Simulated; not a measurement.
## Tl2PtBr6, a known structure type with other elements, at an estimated volume

```yaml
crystal:
  lattice:
    - [0.00000, 5.15936, 5.15936]
    - [5.15936, 0.00000, 5.15936]
    - [5.15936, 5.15936, 0.00000]
  atoms:
    - { symbol: Pt, position: [0.00000, 0.00000, 0.00000] }
    - { symbol: Tl, position: [0.25000, 0.25000, 0.25000] }
    - { symbol: Tl, position: [0.75000, 0.75000, 0.75000] }
    - { symbol: Br, position: [0.76500, 0.23500, 0.23500] }
    - { symbol: Br, position: [0.23500, 0.76500, 0.23500] }
    - { symbol: Br, position: [0.23500, 0.76500, 0.76500] }
    - { symbol: Br, position: [0.76500, 0.23500, 0.76500] }
    - { symbol: Br, position: [0.23500, 0.23500, 0.76500] }
    - { symbol: Br, position: [0.76500, 0.76500, 0.23500] }
```

Method: PBE, no spin polarisation; PAW, plane waves to 420 eV, 5×5×5 Γ-centred mesh, fermi-dirac occupations (width 0.1 eV), atoms fixed.

(1) How is the charge shared?

(2) Where is the largest force?

(3) Is the cell too large or too small?

(4) Is it stable against the elements?

(5) What is the band gap?

Origin: a known structure type with other elements, at an estimated volume, so it need not be a known compound. Caveats: no spin-orbit coupling, which can shift this gap by tenths of an eV.

Results:

(1) Bader charges in e: Tl +0.72, Pt +0.58, Br -0.34. In the mean Tl gives up most and Br takes most.

(2) The largest is on Br9 (and as large on other atoms): 0.94 eV/Å, components (0.00, 0.00, -0.94). It makes 180° with the line to a nearest neighbour, Pt1 at 2.42 Å, pointing away from it.

(3) The pressure is 3.3 GPa (compression positive), so with the atoms held at these fractions the cell would first expand; the forces are large, so a full relaxation may end otherwise.

(4) -0.57 eV an atom against the elements' usual phases (free molecules for gases, crystals otherwise, with no correction for O₂ or N₂), so it is bound against them; other compounds may still compete. Relaxing would lower it.

(5) The gap is 1.32 eV, direct at the points sampled. A semilocal functional usually gives too small a gap.

Cost: the run behind this (9 atoms in its input) took 98 s on one thread (processor not recorded). The program was a development build.
